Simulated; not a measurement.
Two states of CaCrF6

```xyz
8
Lattice="2.7183 4.6691 0.0503 -2.8301 4.7336 0.0826 0.0087 -3.0664 4.8824" Properties=species:S:1:pos:R:3 pbc="T T T"
Cr   -0.0788    6.3373    4.9337
Ca   -0.0220    3.0960    2.4010
F    -1.1265    1.6039    3.8948
F     1.7879    2.9967    3.8340
F    -0.9057    4.9049    3.7511
F     1.0785    4.7809    1.2041
F    -2.1234    3.3780    1.1477
F     0.8136    1.3747    1.0768
```

Single point with r2SCAN. Cutoff 500 eV, PAW datasets, 4×4×4 (shifted by 0.5, 0.5, 0.5 steps) k mesh, gaussian filling (width 0.0487 eV).

State A: no moments (no spin polarisation). State B: Cr1 up (collinear spin).

Problem. Which state is lower, and how do they differ?

Solution. State B is lower by 232.3 meV an atom at zero smearing; in free energy at this smearing B lies -228.8 meV an atom from A.

```csv
state,free energy (meV/atom),largest moment in a small sphere (μB),net moment (μB/cell),gap on mesh (eV),pressure (GPa),largest force (eV/Å)
A,228.8,0.00,0.00,metal,-15.0,2.39
B,0.0,1.79,2.00,0.65,-14.5,2.32
```

Origin: a strained cell with displaced atoms, so it need not be a known compound. Caveats: an odd or shifted mesh can miss the band edges, so this level's true gap may be smaller; atoms or cell far from equilibrium; the Fermi level lies in a narrow band between gaps, which spin or distortion may split; the k mesh is coarse if the cell is a metal.

Cost: of two timed runs behind this (inputs of 8 atoms), the shorter took 44 s of wall time and the longer 53 s, on one thread (processor not recorded). The program was a development build.
